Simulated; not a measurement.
The guess for Sn₂Bi₂O was proposed by analogy with related compounds (P4/mmm, No. 123). Its size is a guess.

```yaml
crystal:
  lattice:
    - [4.20000, 0.00000, 0.00000]
    - [0.00000, 4.20000, 0.00000]
    - [0.00000, 0.00000, 6.90000]
  atoms:
    - { symbol: Sn, position: [0.00000, 0.50000, 0.00000] }
    - { symbol: Sn, position: [0.50000, 0.00000, 0.00000] }
    - { symbol: Bi, position: [0.00000, 0.00000, 0.72000] }
    - { symbol: Bi, position: [0.00000, 0.00000, 0.28000] }
    - { symbol: O, position: [0.50000, 0.50000, 0.00000] }
```

The calculation used DFT PBE, scalar-relativistic, plane waves, PAW. Cutoff 420 eV, Gaussian smearing, Γ-centred meshes. Cell and atoms relax first on a coarse mesh, the cell is then made exact in the group found at 0.06 to 0.08 Å, and last on a converged mesh; the steps can't lower the symmetry of their start. No spin polarisation.

A guess keeps its type if space group and coordination stay and the shape of the cell changes little (axis ratios within about 15 %, angles within 6°); the volume may change.

Question: Does this structure survive the relaxation?

Answer: It keeps its type. The symmetry stays P4/mmm (No. 123). The volume per atom grows by 35.8 %, from 24.3 to 33.1 Å³. The shortest distance goes from 2.10 Å (Sn–O) to 2.39 Å (Sn–O). The ratio c/a of the conventional cell changes by a factor of 0.92. Counting neighbours within 15 % of an atom's shortest distance, the start has Bi 5, O 4, Sn 2 and the end Bi 5, O 4, Sn 2.

The last run used a 6×6×6 mesh for its 5-atom cell and Gaussian smearing of 0.10 eV. Spin–orbit coupling, which can matter for Bi, is left out. A structure relaxed within its symmetry needn't be a true minimum. Another cell of the same search, in Cm, lies 155 meV/atom lower, so this cell isn't the stable form at this level.

Cost: 3 of the runs behind this (PBE cell relaxation; inputs of 5 atoms) took 8.4 to 60 s of wall time each, on 1 to 4 threads of AMD EPYC 9R45 (Zen 5). Launch command of the longest: `dft run input.yaml --threads 4 --pin off --max-ram 10240MiB --backend cpu --events-out ev --progress --plain --runs-dir out`. The hosts were shared with other jobs. The program was a development build.
